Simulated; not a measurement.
TlI built on the h-MgO prototype, relaxed with r2SCAN. Tl has 5 I at 3.46–3.52 Å; I has 5 Tl at 3.46–3.52 Å.

Space group P6_3/mmc (No. 194). a = 5.986 Å, b = 5.986 Å, c = 7.031 Å, α = 90.00°, β = 90.00°, γ = 120.00°

| atom | site | symmetry | x | y | z |
| --- | --- | --- | --- | --- | --- |
| Tl | 2c | -6m2 | 0.3333 | 0.6667 | 0.2500 |
| I | 2d | -6m2 | 0.6667 | 0.3333 | 0.2500 |

The questions ask for values computed with an electronic-structure code on this geometry. The cell comes from a prototype generator: it can be a known phase or a hypothetical one. No magnetic order is allowed.

(1) Is there a gap with r2SCAN, and of what kind?

(2) What does LDA give for the gap (6×6×4 mesh)?

(3) What does PBE+SOC give for the gap (6×6×4 mesh)?

(4) Roughly how does the cost of the LDA run (6×6×4) compare with r2SCAN's (6×6×4)?

(5) What do these levels agree on?

Results:

(1) With r2SCAN the gap is 3.22 eV and direct, at H.

(2) LDA gives a direct gap of 2.63 eV at H. The gap differs by -0.59 eV from r2SCAN's.

(3) The PBE+SOC gap is direct at H: 2.12 eV. Spin-orbit coupling itself accounts for -0.69 eV. The gap differs by -1.10 eV from r2SCAN's.

(4) About 0.4 times as much (18 core-seconds against 40 core-seconds, on a shared machine).

(5) For gaps to 0.1 eV, spin-orbit coupling (up to 0.69 eV here) has to be included. All these functionals give a gap of the same kind, direct.

Only the levels marked +SOC include spin-orbit coupling.
